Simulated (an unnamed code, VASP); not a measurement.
# Ni: VASP beside the unnamed code

```xyz
1
Lattice="0.0000 1.7121 1.7121 1.7121 0.0000 1.7121 1.7121 1.7121 0.0000" Properties=species:S:1:pos:R:3 pbc="T T T"
Ni    0.0000    0.0000    0.0000
```

Alike in both runs: task single point; functional LDA; k mesh 20 × 20 × 20; occupations gaussian, width 0.05 eV; no spin polarisation.

|  | VASP | unnamed code |
| --- | --- | --- |
| version | VASP 6.6.1 | unnamed code |
| potentials or method | VASP PAW LDA potentials, release 64 (Ni) | scalar-relativistic, plane waves, PAW |
| plane-wave cutoff (eV) | 520 | 420 |
| valence electrons in the cell | 10 | 18 |

```tsv
	VASP	unnamed code	unnamed code less VASP
pressure (GPa)	-1.5	-1.5	+0.05
```

The two sets of potentials don't hold the same shells in valence.

Caveats: the run has no spin polarisation. Spin polarisation is off, so any magnetic state and its effect on volume and gap are missing.
